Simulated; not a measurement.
# Structures of Ga3Cl: which is lowest?

Plane-wave DFT with scalar-relativistic PAW potentials, cutoff 420 eV, Γ-centred meshes chosen by cell and gap, Gaussian smearing with energies taken to zero width. Every cell was relaxed (cell and atoms) in a run of its own, within the symmetry of its start. Functional: PBE.

Relaxed structures (starts from databases or built by putting these elements on another compound's sites):
A. Pm-3m, 4 atoms in the computed cell, a = 4.469 Å; sites (symmetry × multiplicity) Ga 4/mm.m × 3, Cl m-3m × 1; start: built
B. P4/mmm, 4 atoms in the computed cell, a = 5.179 Å, c = 3.132 Å; sites (symmetry × multiplicity) Ga 4/mmm × 1 + mmm. × 2, Cl 4/mmm × 1; start: built
C. Fm-3m, 4 atoms in the computed cell, a = 6.990 Å; sites (symmetry × multiplicity) Ga -43m × 8 + m-3m × 4, Cl m-3m × 4; start: built

Q: Rank them by energy. Could pressure change the order?

A:
| structure | group | E − E(lowest) (meV/atom) | V (Å³/atom) | gap on mesh (eV) |
| --- | --- | --- | --- | --- |
| B | P4/mmm | 0.0 | 21.00 | 0.00 |
| A | Pm-3m | 119 | 22.31 | 0.00 |
| C | Fm-3m | 157 | 21.34 | 0.00 |

B is lowest, 119 meV/atom under A. The lowest is also the densest of these, so pressure wouldn't bring one of the others in at first order. Other structures may lie lower than all of these, and vibrations aren't counted.

Spin polarisation was left out, and a magnetic state may lie lower.

Run times: 3 timed runs behind this (PBE cell relaxation; inputs of 4 atoms) took 58 s to 2.9 min of wall time each, on one thread of Arm Neoverse N1. Launch command: `dft run input.yaml --threads 1 --pin off --max-ram 2560MiB --backend cpu --events-out ev --progress --plain --runs-dir out`. The hosts were shared, and the program was a development build.
